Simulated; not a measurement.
**Phonon dispersion of AlAs**

All numbers below come from an electronic-structure code, DFT PBE, scalar-relativistic, plane waves, PAW. Plane waves to 420 eV; Γ-centred k mesh 4×4×8; fixed occupations. No spin polarisation. Phonons by linear response, acoustic sum rule imposed.

The cell, relaxed at this level:
```
Al As
1.0
     6.96658    0.00000    0.00000
     0.00000    6.96658    0.00000
     0.00000    0.00000    4.06432
Al As
4 4
Direct
  0.67255 0.67255 0.00000
  0.82745 0.17255 0.50000
  0.32745 0.32745 0.00000
  0.17255 0.82745 0.50000
  0.81424 0.81424 0.50000
  0.68576 0.31424 0.00000
  0.18576 0.18576 0.50000
  0.31424 0.68576 0.00000
```

The cell was found from a structure generator's guess, not taken from experiment. The q mesh is coarse, so values between its points are rough. The run warned that its linear response isn't converged on this k mesh, so dielectric tensors, Born charges and infrared intensities are rough, and the frequencies may be too. Modes under 40 cm⁻¹ are poorly fixed.

Force constants from linear response on a 1×1×2 q mesh.

Path: Γ–X–M–Γ–Z–R–A–Z | X–R | M–A. Only the points of the 1×1×2 mesh were computed; the rest is interpolation, which is rough on so few points. On the mesh no mode is imaginary. Distance along the path (Å⁻¹), then the branches (cm⁻¹, negative for imaginary; the LO field is included):
```
0.000  0 0 0 33 67 67 101 120 128 168 169 225 269 277 324 324 332 340 340 346 356 363 363 376
0.113  6 18 29 39 65 69 100 119 126 165 171 222 269 277 324 325 331 339 341 347 357 362 363 376
0.226  15 34 43 58 64 75 98 115 120 156 178 215 270 276 325 326 330 338 344 351 359 360 362 373
0.338  26 46 49 50 82 93 94 111 113 140 186 206 271 274 326 329 329 335 347 355 356 361 362 370
0.451  38 38 52 52 89 89 110 110 118 118 196 196 273 273 328 328 332 332 352 352 359 359 366 366
0.564  41 41 54 54 87 87 108 108 121 121 194 194 272 272 329 329 333 333 351 351 356 356 368 368
0.676  48 48 60 60 83 83 103 103 127 127 188 188 272 272 332 332 335 335 349 349 352 352 372 372
0.789  57 57 66 66 76 76 98 98 135 135 180 180 272 272 334 334 338 338 347 347 349 349 373 373
0.902  66 66 68 68 69 69 96 96 138 138 176 176 272 272 335 335 340 340 345 345 349 349 374 374
1.061  47 60 66 67 68 83 100 100 120 145 176 189 272 273 333 334 335 340 344 348 350 351 372 374
1.221  26 44 54 67 67 84 94 110 112 156 173 207 270 274 329 329 334 340 342 347 355 357 367 375
1.380  10 24 40 43 67 67 100 118 123 165 170 220 269 276 325 326 332 340 341 346 357 361 363 376
1.540  0 0 0 33 67 67 101 120 128 168 169 225 269 277 324 324 332 340 340 346 356 363 363 376
1.636  13 13 28 37 72 72 104 120 128 168 168 224 269 277 323 323 324 339 339 346 346 356 362 394
1.829  39 39 59 81 100 100 120 124 126 166 166 216 269 276 318 318 325 332 332 344 344 352 355 391
2.023  64 64 83 118 121 122 122 133 139 167 167 203 269 274 309 309 326 326 328 340 340 346 350 382
2.216  85 85 101 113 121 121 130 139 164 175 175 187 270 271 302 302 326 326 332 332 334 339 355 368
2.369  89 89 108 108 119 119 134 134 177 177 178 178 270 270 301 301 328 328 330 330 337 337 360 360
2.482  87 87 106 106 115 115 128 128 181 181 183 183 270 270 301 301 326 326 330 330 339 339 359 359
2.595  84 84 103 103 112 112 123 123 185 185 189 189 270 270 302 302 325 325 330 330 342 342 356 356
2.707  82 82 101 101 110 110 120 120 188 188 193 193 270 270 302 302 324 324 330 330 345 345 354 354
2.820  81 81 100 100 109 109 120 120 187 187 194 194 270 270 302 302 324 324 330 330 344 344 353 353
2.933  79 79 98 98 106 106 121 121 186 186 200 200 270 270 302 302 324 324 330 330 341 341 355 355
3.045  75 75 98 98 102 102 120 120 187 187 204 204 270 270 303 303 326 326 331 331 337 337 356 356
3.158  71 71 98 98 100 100 119 119 188 188 207 207 270 270 304 304 328 328 331 331 333 333 357 357
3.294  71 72 98 98 100 100 118 119 188 188 207 207 270 270 303 304 326 328 331 331 333 335 356 357
3.454  76 80 98 102 102 103 119 125 185 185 201 201 270 270 302 303 323 328 330 331 334 343 354 358
3.613  83 87 105 105 106 116 119 131 180 181 190 191 270 270 302 302 324 328 330 330 336 344 355 359
3.772  88 89 107 107 117 119 131 134 177 177 179 179 270 270 301 301 327 328 330 330 337 338 360 360
3.852  38 38 52 52 89 89 110 110 118 118 196 196 273 273 328 328 332 332 352 352 359 359 366 366
4.045  56 56 63 63 100 100 108 108 124 124 194 194 272 272 323 323 333 333 349 349 355 355 365 365
4.239  74 74 84 84 104 104 118 118 147 147 193 193 271 271 314 314 332 332 340 340 345 345 364 364
4.432  82 82 95 95 104 104 125 125 173 173 194 194 270 270 306 306 327 327 331 331 343 343 359 359
4.625  82 82 100 100 110 110 120 120 188 188 193 193 270 270 302 302 324 324 330 330 345 345 353 353
4.722  70 70 71 71 71 71 96 96 139 139 176 176 272 272 334 334 340 340 345 345 348 348 373 373
4.915  80 80 81 81 94 94 103 103 148 148 176 176 272 272 325 325 337 337 344 344 344 344 367 367
5.108  77 77 91 91 102 102 114 114 169 169 190 190 271 271 313 313 331 331 338 338 339 339 361 361
5.302  72 72 99 99 99 99 118 118 186 186 205 205 270 270 305 305 328 328 333 333 333 333 357 357
```

Cost: the PBE phonon run behind this took 2.3 min on 4 threads of Intel Xeon Platinum 8488C (Sapphire Rapids), with a peak memory of 2.7 GiB. The command was `dft run input.yaml --threads 4 --pin off --max-ram 8192MiB --backend cpu --events-out ev --progress --plain --runs-dir out`. The host was shared, so the time is rough. The program was a development build.
